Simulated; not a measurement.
**Relaxing an invented Ag3Sb structure**

The calculation used DFT PBE, scalar-relativistic, plane waves, PAW. Cutoff 420 eV, Gaussian smearing, Γ-centred meshes. Cell and atoms relax first on a coarse mesh and then on a finer one. In between, the cell is made exact in the group found at 0.06 Å. In metals the finer mesh still leaves noise of several meV/atom or more. The steps can't lower the symmetry of their start. No spin polarisation.

The guess for Ag3Sb was made by a generator: random cell by space group and Wyckoff sites (Im-3m, No. 229). The dimensions are guesses.

```xyz
4
Lattice="-2.7723 2.7723 2.7723 2.7723 -2.7723 2.7723 2.7723 2.7723 -2.7723" Properties=species:S:1:pos:R:3 pbc="T T T"
Ag    2.7723    0.0000    0.0000
Ag    0.0000    2.7723    0.0000
Ag    0.0000    0.0000    2.7723
Sb    0.0000    0.0000    0.0000
```

Formation energies are uncorrected and refer to the elements' standard structures at the same level.

Question: Describe the relaxed structure.

Answer: The symmetry stays Im-3m (No. 229). The volume per atom grows by 6.1 %, from 21.3 to 22.6 Å³. The shortest distance goes from 2.77 Å (Ag–Sb and Ag–Ag) to 2.83 Å (Ag–Sb and Ag–Ag). Conventional cell: a = 5.655 Å. Ag has 2 Sb at 2.83 Å and 4 Ag at 2.83 Å; Sb has 6 Ag at 2.83 Å.

Space group Im-3m (No. 229). a = 5.655 Å, b = 5.655 Å, c = 5.655 Å, α = 90.00°, β = 90.00°, γ = 90.00°
```csv
atom,site,symmetry,x,y,z
Ag,6b,4/mm.m,0.5000,0.0000,0.0000
Sb,2a,m-3m,0.0000,0.0000,0.0000
```

Question: How does it come out in energy, and is it a metal?

Answer: The energy over the elements is +0.21 eV/atom and the gap on the 12×12×12 mesh of the 4-atom cell is 0 eV (the bands overlap slightly).

The separate elements lie lower, so it is unstable against them.

The last run used Gaussian smearing of 0.10 eV. Spin–orbit coupling, which can matter for Sb, is left out. The zero gap may come from the functional, which often closes small gaps, or the cell may be a true semimetal. A structure relaxed within its symmetry needn't be a true minimum.

Wall times with 4 atoms in the input, where recorded: PBE single point, 2.1 s; PBE cell relaxation (2 runs), 8.7 to 65 s each. They ran on one thread of Arm Neoverse V1. Launch command: `dft run input.yaml --threads 1 --pin off --max-ram 2048MiB --backend cpu --events-out ev --progress --plain --runs-dir out`. This isn't a like-for-like benchmark. The hosts were shared with other jobs. The program was a development build.
